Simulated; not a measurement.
Method: DFT PBE, scalar-relativistic, plane waves, PAW. Settings: cutoff 420 eV, Γ-centred meshes spaced at most about 0.3 Å⁻¹, and about 0.25 Å⁻¹ or finer for metals (2π included), Gaussian smearing. No spin polarisation.

Each guess is relaxed in cell and atoms at zero pressure, on a coarse mesh first where it starts far from rest and then on a converged one. The steps can't lower the symmetry of the start, but it can rise. Energies are static (0 K, no zero-point motion).

Two unrelaxed guesses for Zr₂TaGe₂:

A.

```cif
data_structure
_symmetry_space_group_name_H-M 'P-6m2'
_symmetry_Int_Tables_number 187
_cell_length_a 3.5756
_cell_length_b 3.5756
_cell_length_c 8.7529
_cell_angle_alpha 90.000
_cell_angle_beta 90.000
_cell_angle_gamma 120.000
_cell_volume 96.91
loop_
_atom_site_label
_atom_site_type_symbol
_atom_site_symmetry_multiplicity
_atom_site_Wyckoff_symbol
_atom_site_fract_x
_atom_site_fract_y
_atom_site_fract_z
_atom_site_occupancy
Zr1 Zr 2 i 0.66667 0.33333 0.28372 1
Ta1 Ta 1 b 0.00000 0.00000 0.50000 1
Ge1 Ge 1 f 0.66667 0.33333 0.50000 1
Ge2 Ge 1 e 0.66667 0.33333 0.00000 1
```

B.

```cif
data_structure
_symmetry_space_group_name_H-M 'P-3m1'
_symmetry_Int_Tables_number 164
_cell_length_a 4.0965
_cell_length_b 4.0965
_cell_length_c 6.8850
_cell_angle_alpha 90.000
_cell_angle_beta 90.000
_cell_angle_gamma 120.000
_cell_volume 100.06
loop_
_atom_site_label
_atom_site_type_symbol
_atom_site_symmetry_multiplicity
_atom_site_Wyckoff_symbol
_atom_site_fract_x
_atom_site_fract_y
_atom_site_fract_z
_atom_site_occupancy
Zr1 Zr 2 d 0.33333 0.66667 0.63070 1
Ta1 Ta 1 a 0.00000 0.00000 0.00000 1
Ge1 Ge 2 d 0.33333 0.66667 0.25710 1
```

Problem. Where do they end, and which end is lower?

Solution. B ends lower, by 1.39 eV/atom. A: P-6m2 at 19.4 Å³/atom → P-6m2 at 30.8 Å³/atom; B: P-3m1 at 20.0 Å³/atom → P-3m1 at 20.5 Å³/atom. Counting Ge atoms around Ta and Zr (those within 1.25 times the shortest such distance or 1.15 times the sum of covalent radii, 1.27 where that leaves under three; a plus sign parts nearer from farther groups), the end of A has Zr 2, Ta 3 and the end of B has Zr 3+1, Ta 6. End of A. Conventional cell: a = 4.112 Å, c = 10.498 Å. Around Zr lie 1 Ge at 2.54 Å, 1 Ge at 2.71 Å and 3 Ta at 3.48 Å; Ta is surrounded by 3 Ge at 2.37 Å and 6 Zr at 3.48 Å; Ge on its first site is surrounded by 3 Ta at 2.37 Å and 2 Zr at 2.54 Å; 1 more site not described. End of B. Conventional cell: a = 4.055 Å, c = 7.204 Å. Around Zr lie 3 Ge at 2.64 Å, 3 Zr at 3.15 Å, 1 Ge at 3.33 Å and 3 Ta at 3.46 Å; around Ta lie 6 Ge at 2.69 Å and 6 Zr at 3.46 Å; around Ge lie 3 Zr at 2.64 Å and 3 Ta at 2.69 Å.

Cells without such a test can be saddle points. Shaken at random and relaxed again, the end of B came back. Spin–orbit coupling, which can matter for Ta, is left out.
